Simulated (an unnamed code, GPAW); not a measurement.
## A C7 chain between two Cu chains: relaxation, then transmission at several levels

Wanted: T(E) of a C7 chain between two Cu chains at a relaxed geometry in two programs, beside the unrelaxed structure.

Main program and level: GPAW 26.7.0 and the unnamed code; unnamed-code plane waves; relaxation of the junction with the lead ends held; PAW set soft_1, in the first sound run; inputs show where later runs differ.

## (1) Set-up

The cell holds 19 atoms: 12 Cu and 7 C. Cell: a = 9.000 Å, b = 9.000 Å, c = 36.473 Å, α = 90.0°, β = 90.0°, γ = 90.0°. Regions: left lead, 6 atoms (6 Cu); channel, 7 atoms (7 C); right lead, 6 atoms (6 Cu). Vacuum lies along a and b. The structure is stacked along c, and the current runs across the ab planes.

## (2) Relaxation

Transmission follows bond lengths closely, so the atoms between the held lead ends are relaxed first, from a slightly shaken start that lets symmetry break.

input.yaml reads:

```yaml
crystal:
  lattice:
    - [9.0, 0.0, 0.0]
    - [0.0, 9.0, 0.0]
    - [0.0, 0.0, 36.473]
  atoms:
    - { symbol: Cu, position: [0.5, 0.5, 0.031530173] }
    - { symbol: Cu, position: [0.5, 0.5, 0.094590519] }
    - { symbol: Cu, position: [0.5, 0.5, 0.157650865] }
    - { symbol: Cu, position: [0.5, 0.5, 0.220711211] }
    - { symbol: Cu, position: [0.4987665841, 0.5033135956, 0.2841136107] }
    - { symbol: Cu, position: [0.4979394543, 0.5022404693, 0.3456391993] }
    - { symbol: C, position: [0.5019782821, 0.4981272343, 0.3948247633] }
    - { symbol: C, position: [0.5014636355, 0.497442504, 0.4284635501] }
    - { symbol: C, position: [0.5011397589, 0.4978461897, 0.4664144577] }
    - { symbol: C, position: [0.5026731998, 0.4960597825, 0.4976793941] }
    - { symbol: C, position: [0.5010561056, 0.5010401475, 0.534633683] }
    - { symbol: C, position: [0.5040529261, 0.5003233904, 0.5682455378] }
    - { symbol: C, position: [0.498751341, 0.499404022, 0.6044169847] }
    - { symbol: Cu, position: [0.4972259595, 0.49396696, 0.6529266393] }
    - { symbol: Cu, position: [0.5020421318, 0.4957138311, 0.7164933674] }
    - { symbol: Cu, position: [0.5, 0.5, 0.779288789] }
    - { symbol: Cu, position: [0.5, 0.5, 0.842349135] }
    - { symbol: Cu, position: [0.5, 0.5, 0.905409481] }
    - { symbol: Cu, position: [0.5, 0.5, 0.968469827] }
kpoints:
  mp_grid: { grid: [1, 1, 2] }
hamiltonian:
  xc: pbe
  pseudopotentials: { kind: paw, paw: { folder: soft_1 } }
scf:
  occupations: { method: fermi_dirac, width: 0.1 }
relax:
  f_tol: 0.03
  max_steps: 80
  constraints: [{ sites: [0, 1, 2, 3, 15, 16, 17, 18] }]
```

Launch:

```
> dft run input.yaml --threads 4 --pin off --max-ram 8192MiB --backend cpu --events-out ev --progress --plain --runs-dir out
```

Numbers of over 12 decimals in the logs are rounded to 6 here.

Log:

```text
Engine: dft, aarch64-unknown-linux-gnu
Pseudopotentials: kind: paw
Pseudopotential: Cu, paw, valence charge 19, recommended cutoff 420 eV (normal), soft_1/Cu.paw
Pseudopotential: C, paw, valence charge 4, recommended cutoff 420 eV (normal), soft_1/C.paw
Functional definition: PBE
  parameter kappa = 0.804
  parameter beta = 0.066725
  exchange = pbe_x(kappa = kappa, mu = beta*pi^2/3)
  correlation = pbe_c(beta = beta)
Crystal: 19 atoms, lattice volume = 2954.313 Å³
Basis set: ecut = 420 eV, 57669 PW (Γ), exchange–correlation on 128×128×500 points (8 copies of the dense FFT grid, shifted against one another)
Bands: 154, of which v1, the nominal top of the filled ones, is band 128 counted from 1 (127 counted from 0)
Symmetry: 1 space group operations
Space group: P1 (ITA 1), of the structure as read, at distance tolerance 1.4e-4 Å
k-points: 2
Non-local potential: Cu, projectors of the file, l = 0: 3, l = 1: 2, l = 2: 3, l = 3: 1
Non-local potential: C, projectors of the file, l = 0: 2, l = 1: 2, l = 2: 1
PAW form: soft (Blöchl's): semilocal exchange-correlation on the pseudo side does not see the compensation charge
PAW one-centre angular grid: Cu, 590 points (default); XC on 64 Gauss nodes
PAW one-centre angular grid: C, 110 points (default); XC on 64 Gauss nodes
Initial density: superposition of atomic densities (neutral atoms: chi_scale 0, normalization atom)
Initial wavefunctions: pseudopotential atomic-orbital guess
Functional: x = pbe(κ = 0.804, μ = 0.219515), c = pbe(β = 0.066725)
SCF iter   1: F=—  HF=-81246.894403 eV  |F-HF|=—  |Δ(HF+E_count)|=         —  Δρ=6.98e-2  dr2=2.41e2  ethr=3.10e-3  ⟨swp⟩=8.0  Hψ=1433  notcnv=0
preconditioner: auto → LDOS  [metal: Δε(μ)=0.056 eV  Ē_g=4.889 eV  σ=0.100 eV  W_gap=0.14  n_scr=304 (ndim 8)  ℏωp=8.5 eV  f_vac=0.792  D(μ)=36.22/eV (n_scr^D=156)  β→1.0]
SCF iter   2: F=—  HF=-81232.816724 eV  |F-HF|=—  |Δ(HF+E_count)|=    1.41e1  Δρ=4.49e-2  dr2=4.98e1  ethr=3.10e-3  ⟨swp⟩=4.0  Hψ=887  notcnv=0  defer=9
SCF iter   3: F=—  HF=-81240.312360 eV  |F-HF|=—  |Δ(HF+E_count)|=    7.50e0  Δρ=3.09e-2  dr2=2.43e2  ethr=3.10e-3  ⟨swp⟩=4.0  Hψ=837  notcnv=0  defer=24  recentre
SCF iter   4: F=—  HF=-81225.608948 eV  |F-HF|=—  |Δ(HF+E_count)|=    1.47e1  Δρ=1.22e-2  dr2=9.17e0  ethr=3.10e-3  ⟨swp⟩=3.5  Hψ=601  notcnv=0  defer=7
SCF iter   5: F=—  HF=-81225.477970 eV  |F-HF|=—  |Δ(HF+E_count)|=   1.31e-1  Δρ=5.60e-3  dr2=1.99e0  ethr=3.10e-3  ⟨swp⟩=2.0  Hψ=375  notcnv=0  defer=25
SCF iter   6: F=—  HF=-81225.739748 eV  |F-HF|=—  |Δ(HF+E_count)|=   2.62e-1  Δρ=4.16e-3  dr2=1.02e0  ethr=7.78e-4  ⟨swp⟩=2.0  Hψ=531  notcnv=0  defer=25
SCF iter   7: F=—  HF=-81225.704171 eV  |F-HF|=—  |Δ(HF+E_count)|=   3.56e-2  Δρ=2.14e-3  dr2=2.72e-1  ethr=3.97e-4  ⟨swp⟩=1.0  Hψ=283  notcnv=0  defer=25
SCF iter   8: F=—  HF=-81225.701187 eV  |F-HF|=—  |Δ(HF+E_count)|=   2.98e-3  Δρ=1.17e-3  dr2=1.56e-1  ethr=1.06e-4  ⟨swp⟩=2.0  Hψ=287  notcnv=0  defer=25
SCF iter   9: F=—  HF=-81225.707192 eV  |F-HF|=—  |Δ(HF+E_count)|=   6.01e-3  Δρ=5.42e-4  dr2=1.12e-2  ethr=6.11e-5  ⟨swp⟩=1.0  Hψ=356  notcnv=0  defer=25
SCF iter  10: F=—  HF=-81225.712089 eV  |F-HF|=—  |Δ(HF+E_count)|=   4.90e-3  Δρ=7.11e-4  dr2=4.93e-2  ethr=4.37e-6  ⟨swp⟩=2.0  Hψ=302  notcnv=0  defer=25
SCF iter  11: F=—  HF=-81225.712636 eV  |F-HF|=—  |Δ(HF+E_count)|=   5.47e-4  Δρ=4.77e-4  dr2=1.79e-2  ethr=4.37e-6  ⟨swp⟩=1.0  Hψ=283  notcnv=0  defer=25
SCF iter  12: F=—  HF=-81225.712669 eV  |F-HF|=—  |Δ(HF+E_count)|=   3.31e-5  Δρ=1.39e-4  dr2=1.22e-3  ethr=4.37e-6  ⟨swp⟩=1.0  Hψ=283  notcnv=0  defer=25
SCF iter  13: F=—  HF=-81225.712709 eV  |F-HF|=—  |Δ(HF+E_count)|=   4.03e-5  Δρ=8.77e-5  dr2=4.93e-4  ethr=4.75e-7  ⟨swp⟩=2.0  Hψ=297  notcnv=0  defer=25
SCF iter  14: F=—  HF=-81225.712870 eV  |F-HF|=—  |Δ(HF+E_count)|=   1.61e-4  Δρ=7.09e-5  dr2=1.72e-4  ethr=1.93e-7  ⟨swp⟩=2.0  Hψ=436  notcnv=0  defer=25
SCF iter  15: F=—  HF=-81225.712869 eV  |F-HF|=—  |Δ(HF+E_count)|=   1.63e-6  Δρ=4.59e-5  dr2=6.54e-5  ethr=6.71e-8  ⟨swp⟩=2.0  Hψ=439  notcnv=0  defer=25
SCF iter  16: F=-81225.712885 eV  HF=-81225.712859 eV  |F-HF|=2.57e-5  |Δ(HF+E_count)|=   9.59e-6  Δρ=1.88e-5  dr2=1.63e-5  ethr=8.79e-9  ⟨swp⟩=3.0  Hψ=1096  notcnv=0
SCF 1 converged in 16 iterations: F = -81225.712885 eV  dr2 = 1.63e-5
  greatest PAW one-centre occupation: 1.000 electrons in one spin orbital (limit 2), on the Cu atom at site 3 (counted from 0), in its partial waves of l = 0
relax step   1: F+E_penalty+E_count = -81225.71288474 eV  Δ(F+E_penalty+E_count) = +0.000e0 eV  max|allowed force component| = 1.481e1 eV/Å  Δτ_max = 0.0000 Å  (16 SCF iters, dr2 threshold 2.25e-5 eV, accepted)
Initial density: handed on by an earlier stage of this run
Initial wavefunctions: those handed on with the density
iter 1 solved again at ethr=1.23e-3 eV; its pass at ethr=3.10e-3 eV (dr2=3.15e0 eV) is discarded
SCF iter   1: F=—  HF=-81227.030754 eV  |F-HF|=—  |Δ(HF+E_count)|=         —  Δρ=6.49e-3  dr2=3.15e0  ethr=1.23e-3  ⟨swp⟩=2.0  Hψ=1005  notcnv=0  defer=20
preconditioner: auto → LDOS  [insulator: Δε(μ)=0.439 eV  Ē_g=5.656 eV  σ=0.100 eV  W_gap=0.79  n_scr=304 (ndim 8)  ℏωp=8.6 eV  f_vac=0.806  D(μ)=10.96/eV (n_scr^D=28)  ε∞_Penn≈3.3  β→1.0]
SCF iter   2: F=—  HF=-81226.789129 eV  |F-HF|=—  |Δ(HF+E_count)|=   2.42e-1  Δρ=6.21e-3  dr2=9.56e-1  ethr=1.23e-3  ⟨swp⟩=3.0  Hψ=481  notcnv=0  defer=20
SCF iter   3: F=—  HF=-81226.751075 eV  |F-HF|=—  |Δ(HF+E_count)|=   3.81e-2  Δρ=4.77e-3  dr2=5.01e-1  ethr=3.74e-4  ⟨swp⟩=2.0  Hψ=644  notcnv=0  defer=20
SCF iter   4: F=—  HF=-81226.694792 eV  |F-HF|=—  |Δ(HF+E_count)|=   5.63e-2  Δρ=1.08e-3  dr2=5.98e-2  ethr=1.96e-4  ⟨swp⟩=2.0  Hψ=402  notcnv=0  defer=20
SCF iter   5: F=—  HF=-81226.695619 eV  |F-HF|=—  |Δ(HF+E_count)|=   8.27e-4  Δρ=6.28e-4  dr2=2.43e-2  ethr=2.34e-5  ⟨swp⟩=2.0  Hψ=408  notcnv=0  defer=20
SCF iter   6: F=—  HF=-81226.695514 eV  |F-HF|=—  |Δ(HF+E_count)|=   1.05e-4  Δρ=3.66e-4  dr2=7.78e-3  ethr=9.51e-6  ⟨swp⟩=2.0  Hψ=290  notcnv=0  defer=20
SCF iter   7: F=—  HF=-81226.695756 eV  |F-HF|=—  |Δ(HF+E_count)|=   2.42e-4  Δρ=2.68e-4  dr2=3.30e-3  ethr=3.04e-6  ⟨swp⟩=2.0  Hψ=416  notcnv=0  defer=20
SCF iter   8: F=—  HF=-81226.695442 eV  |F-HF|=—  |Δ(HF+E_count)|=   3.14e-4  Δρ=9.56e-5  dr2=2.63e-4  ethr=1.29e-6  ⟨swp⟩=2.0  Hψ=446  notcnv=0  defer=20
SCF iter   9: F=—  HF=-81226.695726 eV  |F-HF|=—  |Δ(HF+E_count)|=   2.84e-4  Δρ=4.42e-5  dr2=7.87e-5  ethr=1.03e-7  ⟨swp⟩=2.0  Hψ=447  notcnv=0  defer=20
SCF iter  10: F=—  HF=-81226.695870 eV  |F-HF|=—  |Δ(HF+E_count)|=   1.44e-4  Δρ=3.22e-5  dr2=4.27e-5  ethr=3.07e-8  ⟨swp⟩=4.0  Hψ=966  notcnv=0
[...]
SCF iter   7: F=—  HF=-81226.912887 eV  |F-HF|=—  |Δ(HF+E_count)|=   2.90e-4  Δρ=1.87e-4  dr2=1.02e-3  ethr=1.82e-6  ⟨swp⟩=2.0  Hψ=403  notcnv=0  defer=20
SCF iter   8: F=—  HF=-81226.912959 eV  |F-HF|=—  |Δ(HF+E_count)|=   7.14e-5  Δρ=7.06e-5  dr2=1.40e-4  ethr=3.99e-7  ⟨swp⟩=2.0  Hψ=422  notcnv=0  defer=20
SCF iter   9: F=—  HF=-81226.913190 eV  |F-HF|=—  |Δ(HF+E_count)|=   2.31e-4  Δρ=3.23e-5  dr2=3.99e-5  ethr=5.49e-8  ⟨swp⟩=2.0  Hψ=444  notcnv=0  defer=20
SCF iter  10: F=—  HF=-81226.913294 eV  |F-HF|=—  |Δ(HF+E_count)|=   1.04e-4  Δρ=3.19e-5  dr2=3.27e-5  ethr=1.56e-8  ⟨swp⟩=4.0  Hψ=876  notcnv=0
SCF iter  11: F=-81226.913317 eV  HF=-81226.913312 eV  |F-HF|=5.72e-6  |Δ(HF+E_count)|=   1.78e-5  Δρ=1.35e-5  dr2=6.72e-6  ethr=1.28e-8  ⟨swp⟩=2.0  Hψ=868  notcnv=0
SCF 3 converged in 11 iterations: F = -81226.913317 eV  dr2 = 6.72e-6
relax step   3: F+E_penalty+E_count = -81226.91331749 eV  Δ(F+E_penalty+E_count) = -2.174e-1 eV  max|allowed force component| = 2.752e-1 eV/Å  Δτ_max = 0.2000 Å  (11 SCF iters, dr2 threshold 1.00e-4 eV, accepted)
[...]
relax step   4: F+E_penalty+E_count = -81227.00543804 eV  Δ(F+E_penalty+E_count) = -9.212e-2 eV  max|allowed force component| = 7.916e-1 eV/Å  Δτ_max = 0.1966 Å  (11 SCF iters, dr2 threshold 4.73e-6 eV, accepted)
[...]
relax step   5: F+E_penalty+E_count = -81227.10895020 eV  Δ(F+E_penalty+E_count) = -1.035e-1 eV  max|allowed force component| = 8.717e-1 eV/Å  Δτ_max = 0.1950 Å  (9 SCF iters, dr2 threshold 3.92e-5 eV, accepted)
[...]
relax step   6: F+E_penalty+E_count = -81227.18518877 eV  Δ(F+E_penalty+E_count) = -7.624e-2 eV  max|allowed force component| = 2.183e-1 eV/Å  Δτ_max = 0.1923 Å  (8 SCF iters, dr2 threshold 1.00e-4 eV, accepted)
[...]
relax step   7: F+E_penalty+E_count = -81227.21714168 eV  Δ(F+E_penalty+E_count) = -3.195e-2 eV  max|allowed force component| = 6.818e-2 eV/Å  Δτ_max = 0.2000 Å  (11 SCF iters, dr2 threshold 2.99e-6 eV, accepted)
[...]
relax step   8: F+E_penalty+E_count = -81227.22014354 eV  Δ(F+E_penalty+E_count) = -3.002e-3 eV  max|allowed force component| = 1.351e-2 eV/Å  Δτ_max = 0.0613 Å  (12 SCF iters, accepted)
SCF iter   1: F=—  HF=-81227.237787 eV  |F-HF|=—  |Δ(HF+E_count)|=         —  Δρ=1.82e-3  dr2=5.38e-2  ethr=1.93e-4  ⟨swp⟩=3.5  Hψ=594  notcnv=0  defer=21
preconditioner: auto → LDOS  [insulator: Δε(μ)=0.328 eV  Ē_g=5.590 eV  σ=0.100 eV  W_gap=0.66  n_scr=304 (ndim 8)  ℏωp=8.6 eV  f_vac=0.803  D(μ)=14.99/eV (n_scr^D=38)  ε∞_Penn≈3.4  β→1.0]
SCF iter   2: F=—  HF=-81227.222865 eV  |F-HF|=—  |Δ(HF+E_count)|=   1.49e-2  Δρ=6.96e-4  dr2=1.37e-2  ethr=2.10e-5  ⟨swp⟩=3.0  Hψ=609  notcnv=0  defer=21
SCF iter   3: F=—  HF=-81227.220469 eV  |F-HF|=—  |Δ(HF+E_count)|=   2.40e-3  Δρ=4.40e-4  dr2=3.73e-3  ethr=5.34e-6  ⟨swp⟩=2.0  Hψ=511  notcnv=0  defer=21
SCF iter   4: F=—  HF=-81227.219940 eV  |F-HF|=—  |Δ(HF+E_count)|=   5.29e-4  Δρ=1.68e-4  dr2=5.69e-4  ethr=1.46e-6  ⟨swp⟩=2.0  Hψ=537  notcnv=0  defer=21
SCF iter   5: F=—  HF=-81227.219993 eV  |F-HF|=—  |Δ(HF+E_count)|=   5.28e-5  Δρ=5.61e-5  dr2=1.11e-4  ethr=2.22e-7  ⟨swp⟩=2.0  Hψ=404  notcnv=0  defer=21
SCF iter   6: F=—  HF=-81227.220037 eV  |F-HF|=—  |Δ(HF+E_count)|=   4.44e-5  Δρ=3.32e-5  dr2=5.50e-5  ethr=4.33e-8  ⟨swp⟩=2.0  Hψ=436  notcnv=0  defer=21
SCF iter   7: F=—  HF=-81227.220810 eV  |F-HF|=—  |Δ(HF+E_count)|=   7.73e-4  Δρ=2.04e-5  dr2=2.41e-5  ethr=2.15e-8  ⟨swp⟩=2.0  Hψ=351  notcnv=0  defer=21
SCF iter   8: F=—  HF=-81227.220808 eV  |F-HF|=—  |Δ(HF+E_count)|=   2.48e-6  Δρ=1.02e-5  dr2=7.36e-6  ethr=9.40e-9  ⟨swp⟩=2.0  Hψ=366  notcnv=0  defer=21
SCF iter   9: F=—  HF=-81227.220811 eV  |F-HF|=—  |Δ(HF+E_count)|=   3.32e-6  Δρ=8.20e-6  dr2=2.92e-6  ethr=2.88e-9  ⟨swp⟩=2.0  Hψ=339  notcnv=0  defer=21
SCF iter  10: F=—  HF=-81227.220813 eV  |F-HF|=—  |Δ(HF+E_count)|=   1.79e-6  Δρ=4.49e-6  dr2=7.62e-7  ethr=1.14e-9  ⟨swp⟩=2.0  Hψ=412  notcnv=0  defer=21
SCF iter  11: F=—  HF=-81227.220813 eV  |F-HF|=—  |Δ(HF+E_count)|=   2.44e-7  Δρ=2.17e-6  dr2=1.35e-7  ethr=2.98e-10  ⟨swp⟩=2.0  Hψ=413  notcnv=0  defer=21
SCF iter  12: F=-81227.220813 eV  HF=-81227.220813 eV  |F-HF|=1.58e-7  |Δ(HF+E_count)|=   2.94e-8  Δρ=9.53e-7  dr2=3.12e-8  ethr=3.91e-11  ⟨swp⟩=4.0  Hψ=984  notcnv=0
SCF 9 converged in 12 iterations: F = -81227.220813 eV  dr2 = 3.12e-8
relax step   9: F+E_penalty+E_count = -81227.22081317 eV  Δ(F+E_penalty+E_count) = -6.696e-4 eV  max|allowed force component| = 1.989e-2 eV/Å  Δτ_max = 0.0393 Å  (12 SCF iters, accepted)
SCF converged after 12 iterations
Free energy (F): -81227.220813 eV
Harris-Foulkes:  -81227.220813 eV  (|F-HF|=1.58e-7)
Internal energy: -81226.653198 eV  (E = F + TS)
E sigma→0 (E₀):  -81226.937006 eV
Entropy (-TS):   -0.567615 eV (-29.874 meV/atom)
Fermi energy:    -3.844325 eV
--- Per-component energies (eV) ---
  E_band       = -8947.983409
  E_kinetic    = 3726.145160
  E_local      = -136484.726300  (includes V_loc(G=0)·N_el)
  E_nonlocal   = 11005.679085
  E_hartree    = 61705.109141
  E_xc         = -1101.672793
  E_vxc        = -1397.180085  (∫ρ·V_xc dr)
  E_paw        = -22616.212384  (= ΣΔE_a)
  E_vpaw       = -9208.125547  (= ΣTr[D̂ρ^β])
  E_aug_tail   = 0.012003  (compensation charges beyond the density's cutoff)
  E_ewald      = 2539.012891
  E_smearing   = -0.567615  (= −TS)
  E_closure    = -0.000000  (closes the sum)
  Σ components = -81227.220813   (vs F -81227.220813, Δ=0.00e0)
--- Forces (eV/Å), atoms counted from 1 ---
  atom   1  Cu    -0.00111003    -0.00275891     0.09384255
  atom   2  Cu     0.00043474    -0.00006381    -0.09784187
  atom   3  Cu     0.00459213     0.04882405     0.12181674
  atom   4  Cu    -0.00449324    -0.05452266     0.45195575
  atom   5  Cu     0.00008166    -0.00088543    -0.00401344
  atom   6  Cu     0.00019145    -0.00250043     0.00485700
  atom   7  C      0.00229239     0.00936423    -0.01226354
  atom   8  C     -0.00195094    -0.01516289     0.01697753
  atom   9  C     -0.00220387     0.01988554    -0.01117157
  atom  10  C      0.00651461    -0.00717762     0.00736672
  atom  11  C      0.00349892     0.00184174    -0.00316065
  atom  12  C     -0.00088446     0.00125231    -0.00451499
  atom  13  C      0.00310575    -0.00141623     0.00584690
  atom  14  Cu    -0.00245228     0.00157541    -0.00558347
  atom  15  Cu     0.00036401    -0.00066704    -0.00151905
  atom  16  Cu    -0.05187917     0.01936812    -0.44508987
  atom  17  Cu     0.04734522    -0.01795866    -0.12147033
  atom  18  Cu    -0.00040833     0.00071689     0.09778834
  atom  19  Cu    -0.00309769     0.00021432    -0.09379689
  max |Σ_I F_I| component: 7.11e-5 eV/Å
--- Relaxed structure (9 steps of the walk, 9 accepted, 0 SCFs on fresh bases) ---
  F+E_penalty+E_count = -81227.22081317 eV   max|allowed force component| = 1.989e-2 eV/Å
  atoms:
    - { symbol: Cu, position: [0.5, 0.5, 0.031530] }
    - { symbol: Cu, position: [0.5, 0.5, 0.094591] }
    - { symbol: Cu, position: [0.5, 0.5, 0.157651] }
    - { symbol: Cu, position: [0.5, 0.5, 0.220711] }
    - { symbol: Cu, position: [0.508270, 0.595601, 0.282385] }
    - { symbol: Cu, position: [0.501240, 0.508918, 0.344184] }
    - { symbol: C, position: [0.500835, 0.498558, 0.394047] }
    - { symbol: C, position: [0.501581, 0.501690, 0.428979] }
    - { symbol: C, position: [0.501940, 0.500508, 0.464906] }
    - { symbol: C, position: [0.502247, 0.499699, 0.500129] }
    - { symbol: C, position: [0.503001, 0.498783, 0.535357] }
    - { symbol: C, position: [0.503617, 0.498209, 0.571280] }
    - { symbol: C, position: [0.500740, 0.499123, 0.606216] }
    - { symbol: Cu, position: [0.510224, 0.495497, 0.656080] }
    - { symbol: Cu, position: [0.591245, 0.464873, 0.717889] }
    - { symbol: Cu, position: [0.5, 0.5, 0.779289] }
    - { symbol: Cu, position: [0.5, 0.5, 0.842349] }
    - { symbol: Cu, position: [0.5, 0.5, 0.905409481] }
    - { symbol: Cu, position: [0.5, 0.5, 0.968469827] }
```

Run time: 2.9 min. Hardware: 4 threads of Arm Neoverse V1, shared host; peak memory 4.2 GiB; 11 min of CPU time.

Relaxation path:

```tsv
step	energy less that of the first step (eV)	largest force component (eV/Å)
1	0.0000	14.8092
2	-0.9830	3.5678
3	-1.2004	0.2752
4	-1.2926	0.7916
5	-1.3961	0.8717
6	-1.4723	0.2183
7	-1.5043	0.0682
8	-1.5073	0.0135
9	-1.5079	0.0199
```

The atoms that moved most (Å):

```tsv
atom	dx	dy	dz	length
Cu15	0.803	-0.278	0.051	0.851
Cu5	0.086	0.831	-0.063	0.837
Cu14	0.117	0.014	0.115	0.165
C12	-0.004	-0.019	0.111	0.112
C10	-0.004	0.033	0.089	0.095
Cu6	0.030	0.060	-0.053	0.085
C13	0.018	-0.003	0.066	0.068
C9	0.007	0.024	-0.055	0.060
```

Numbers from this step:

```
free energy         : -81227.2208 eV
smearing term TS    : 0.5676 eV
symmetry operations : 1
```

The relaxation lowered the energy of the cell by 1.51 eV.

(Continued in part 2 of 3.)

[Logs are printed without paths, hosts, clocks, repeated set-up lines and the standing remarks that a program may print on its own settings, such as how far it seeks lower states.]

[Hosts, paths, dates, database ids (printed as entryN), source tags and the programs' standing remarks are cut or masked in the printed files.]
